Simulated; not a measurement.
Computed with DFT PBE, scalar-relativistic, plane waves, PAW. All cells share a 420 eV cutoff and Γ-centred k meshes spaced at most about 0.3 Å⁻¹ (about 0.25 or finer for metals, 2π included). No spin polarisation.

All energies are static (0 K, no zero-point motion).

Compare these two cells of AsSe3, each relaxed at this level.

A.

Space group P2_1/m (No. 11). a = 5.891 Å, b = 3.888 Å, c = 10.945 Å, α = 90.00°, β = 96.50°, γ = 90.00°
```
atom  site  symmetry       x       y       z
  As    2e         m  0.6639  0.2500  0.6218
  Se    2e         m  0.5718  0.7500  0.7855
  Se    2e         m  0.9269  0.7500  0.9161
  Se    2e         m  0.7361  0.7500  0.4496
```

B.

Space group Im-3m (No. 229). a = 5.627 Å, b = 5.627 Å, c = 5.627 Å, α = 90.00°, β = 90.00°, γ = 90.00°
```
atom  site  symmetry       x       y       z
  As    2a      m-3m  0.0000  0.0000  0.0000
  Se    6b    4/mm.m  0.5000  0.0000  0.0000
```

Question: Which would you expect to be lower, and how large is the difference?

Answer: A is lower, by 89 meV/atom. A has space group P2_1/m (No. 11), 31.1 Å³/atom and no gap on its mesh; B has space group Im-3m (No. 229), 22.3 Å³/atom and no gap. Counting Se atoms around As (those within 1.25 times the shortest such distance or 1.15 times the sum of covalent radii; a plus sign parts nearer from farther groups), A has As 1+4 and B has As 6. A holds Se–Se pairs (shortest 2.40 Å); in B the shortest Se–Se distance is 2.81 Å, near bonding range too. Even the lower one lies +0.05 eV/atom against the reference forms of the elements (uncorrected), so neither is stable at this level. Both come from invented guesses. The lowest form computed isn't among them: it has space group R-3m (No. 166), 25.6 Å³/atom and lies 55 meV/atom below the best shown.

Weakly bound directions are ill-defined at this level, which has no dispersion term (P2_1/m), and this can change margins and order among such cells. In Im-3m an odd number of electrons in the primitive cell allows no gap without spin; a larger cell or a magnetic state could open one. Cells relaxed within their symmetry can be saddle points. Some candidate types were left out of the draw beforehand, so a known form may be missing.
